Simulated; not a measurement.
# 6 guesses for Hg₂I and where they end

The calculation used DFT PBE, scalar-relativistic, plane waves, PAW. All cells share a 420 eV cutoff and Γ-centred k meshes spaced about 0.3 Å⁻¹ or finer (0.25 for metals, 2π included). No spin polarisation in the final relaxations.

Each guess was relaxed in cell and atoms at zero pressure, within the symmetry of its start. Temperature and zero-point effects are left out. Coordination counts I atoms around Hg (those within 1.25 times the shortest such distance or 1.15 times the sum of covalent radii; a plus sign parts nearer from farther groups; the shortest distance is added where it is long for a bond; a slash parts the counts of unlike sites).

```tsv
guess	made from	start group	V start (Å³/atom)	end group	V end (Å³/atom)	coordination at the end	gap on mesh (eV)	E over the lowest end (meV/atom)
1	random cell	Cmmm	34.3	Cmmm	39.6	Hg 4 from 3.4 Å	0	47
2	PtS2 type	P-3m1	28.7	P-3m1	32.9	Hg 3 from 3.3 Å	0	0
3	random cell	P4_2/nmc	34.7	?	?	?	?	?
4	random cell	P6/mmm	36.9	P6/mmm	65.2	Hg 1/6 from 5.3 Å	1.68	41
5	PtO2 type	P6_3mc	33.6	P6_3mc	33.4	Hg 3 from 3.2 Å/3 from 3.5 Å	0	36
6	Cs2Se type	Cmcm	34.7	Cmcm	32.8	Hg 2/6 from 3.9 Å	0	78
```

Guess 3 as it starts:

```yaml
crystal:
  lattice:
    - [6.12646, 0.00000, 0.00000]
    - [0.00000, 6.12646, 0.00000]
    - [0.00000, 0.00000, 5.54734]
  atoms:
    - { symbol: Hg, position: [0.00000, 0.50000, 0.54417] }
    - { symbol: Hg, position: [0.00000, 0.50000, 0.04417] }
    - { symbol: Hg, position: [0.50000, 0.00000, 0.95583] }
    - { symbol: Hg, position: [0.50000, 0.00000, 0.45583] }
    - { symbol: I, position: [0.00000, 0.00000, 0.50000] }
    - { symbol: I, position: [0.50000, 0.50000, 0.00000] }
```

Question: Fill in the missing row: what does this guess relax into, and where does it rank?

Answer: It ends in space group P4_2/nmc (No. 137), with a = 6.712 Å, c = 5.550 Å, 41.7 Å³/atom and no gap. It lies 83 meV/atom over the lowest end, within the noise of guess 6 and so the highest of the set. Counting I atoms around Hg, this end has Hg 2+2 from 3.4 Å and the lowest (guess 2) has Hg 3 from 3.3 Å.

```cif
data_structure
_symmetry_space_group_name_H-M 'P4_2/nmc:1'
_symmetry_Int_Tables_number 137
_cell_length_a 6.7118
_cell_length_b 6.7118
_cell_length_c 5.5496
_cell_angle_alpha 90.000
_cell_angle_beta 90.000
_cell_angle_gamma 90.000
_cell_volume 250.00
loop_
_atom_site_label
_atom_site_type_symbol
_atom_site_symmetry_multiplicity
_atom_site_Wyckoff_symbol
_atom_site_fract_x
_atom_site_fract_y
_atom_site_fract_z
_atom_site_occupancy
Hg1 Hg 4 d 0.00000 0.50000 0.55496 1
I1 I 2 b 0.00000 0.00000 0.50000 1
```

Formation energies are uncorrected and refer to the elements' standard structures at the same level. The references include crystalline Hg.

Question: Is the lowest end bound against the elements?

Answer: Yes: its formation energy is −0.14 eV/atom. Whether it is stable depends on the other phases of the system, which aren't compared here.

The k mesh leaves some 4 meV/atom of noise in the energy of each metallic cell. No dispersion correction is applied, so the spacing and binding between layers, chains or molecules are poorly described (P6/mmm, Cmcm), and this can change margins and order among such cells. Spin–orbit coupling, which can matter for Hg and I, is left out. Kohn–Sham gaps at this level usually fall short of measured ones. The missing spin–orbit coupling can work the other way here. In P-3m1, Cmmm an odd number of electrons in the primitive cell allows no gap without spin; a larger cell or a magnetic state could open one. The reference form of I is held partly by dispersion forces, which this level lacks. With atoms moved at random, P-3m1 came back. Without a clear test, and held by symmetry: P6_3mc, P6/mmm, Cmmm, Cmcm and P4_2/nmc. A lower structure may well exist outside this small set. Some candidate types were left out of the draw beforehand, so a known form may be missing.

Cost: 12 of the runs behind this (PBE cell relaxation; inputs of 3 to 6 atoms) took 27 s to 4.9 min of wall time each (median 1.7 min), on one thread of Arm Neoverse V2. Launch command: `dft run input.yaml --threads 1 --pin off --max-ram 2560MiB --backend cpu --events-out ev --progress --plain --runs-dir out`. The hosts were shared with other jobs. The program was a development build.
